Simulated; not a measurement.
**Mg3CdS4 (P-4m2)**

Theory: DFT PBE, scalar-relativistic, plane waves, PAW.

Cutoff 420 eV; k points 6×6×2 on the computed 8-atom cell (Γ-centred); Gaussian smearing, width 0.02 eV; no spin polarisation.

The structure is relaxed at this level of theory with its symmetry kept, and needn't be the ground state of this composition.

Space group P-4m2 (No. 115), tetragonal, a = 4.077 Å, c = 11.460 Å. Mg on a site of symmetry 2mm has 4 S at 2.47 Å; Mg on a site of symmetry -4m2 has 4 S at 2.47 Å; Cd has 4 S at 2.56 Å; S on its first site is surrounded by 4 Mg at 2.47 Å; S on its second site has 2 Mg at 2.47 Å and 2 Cd at 2.56 Å.

| Property | Result |
| --- | --- |
| Volume per atom | 23.81 Å³ |
| Formation energy from the elements' standard states (uncorrected) | -1.235 eV/atom |
| Kohn–Sham band gap | 2.53 eV, direct at Γ |
| Orbital (Löwdin) character of the top 1 eV of the valence band | S 3p 95 % |
| Orbital (Löwdin) character of the lowest 1 eV of the conduction band | Cd 5s 33 %, Mg 3s 24 %, S 3s 20 %, S 3p 19 % |
| Electron masses at the edge by direction of the standard setting (m_e; one valley, along these axes only; no spin-orbit coupling) | x: 0.24; y: 0.24; z: 0.25 |
| Hole masses at the edge by direction of the standard setting (m_e; one valley, along these axes only; no spin-orbit coupling) | x: 9.3, 0.26; y: 9.3, 0.26; z: 2.0, 2.0 |
| Bader charge by site (e) | Mg (2 in the cell) 1.63, Mg (1 in the cell) 1.63, Cd (1 in the cell) 0.85, S (2 in the cell) -1.63, S (2 in the cell) -1.24 |

The cell was found from a structure generator's guess, not taken from experiment. Kohn–Sham gaps at this level usually fall short of measured ones. Löwdin shares on free-atom orbitals overweight diffuse shells in the empty bands.

Wall time of the runs with 8 atoms in the input, where recorded: PBE cell relaxation, 1.9 min; PBE single point, 5.7 min. They ran on one thread of Intel Xeon at 2.5 GHz (Skylake/Cascade Lake). Launch command: `dft run input.yaml --threads 1 --pin off --max-ram 2560MiB --backend cpu --events-out ev --progress --plain --runs-dir out`. Each time covers all that its run computed. The hosts were shared, so the times are rough. The program was a development build.
